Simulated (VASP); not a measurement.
Runs of VASP 6.6.1 on Ga2SbAs. Symmetry: R3m, No. 160, trigonal system. The conventional cell has a = 4.181 Å, b = 4.181 Å, c = 20.464 Å, α = 90.00°, β = 90.00°, γ = 120.00°. As (site symmetry 3m) has 4 Ga at 2.45 to 2.53 Å as nearest neighbours. Around Sb (site symmetry 3m) lie 4 Ga at 2.60 to 2.65 Å. Around Ga (site symmetry 3m) lie 3 As at 2.53 Å and 1 Sb at 2.65 Å. Ga (site symmetry 3m) is surrounded by 1 As at 2.45 Å and 3 Sb at 2.60 Å. The cell was built by a generator and needn't be a form met in nature.

| task | level | cell | k mesh | cutoff (eV) | gap on the mesh (eV) | pressure (GPa) | largest force (eV/Å) |
| --- | --- | --- | --- | --- | --- | --- | --- |
| single point | r2SCAN | R3m, 25.81 Å³/atom | 8 × 8 × 8 | 520 | none | 0.0 | 0.01 |
| relaxation of cell and atoms | PBE | relaxed | 6 × 6 × 6 | 600 | none | 0.0 | - |
| single point | PBE | R3m, 26.87 Å³/atom | 6 × 6 × 6 | 520 | none | (a) | - |
| single point | PBE | R3m, 25.81 Å³/atom | 8 × 8 × 8 | 520 | none | 2.4 | 0.06 |

Alike in all rows: potentials or basis VASP PAW PBE potentials, release 64 (As, Sb, Ga_d); no spin polarisation; smearing fermi-dirac 0.02 eV.

Estimate the missing entries.

(a) 0.1.

Caveats: the PAW data sets were made with another functional, which shifts forces and pressure a little (some runs).

A k mesh can miss the band edges, and the runs leave out spin-orbit coupling on As, Ga, Sb.

A gap of «none» marks a metal or a gap under the smearing width.

Wall-clock times with 4 atoms in the input: PBE single point (2 runs), 2.2 to 3.9 min each; PBE cell relaxation, 12 min; r2SCAN single point, 13 min. They ran on one MPI rank of Intel Xeon 6975P-C (Granite Rapids). Launch command: `mpirun -np 1 vasp_std > vasp.out`. Each time covers all that its run computed. The hosts were shared with other jobs, which can slow a run.
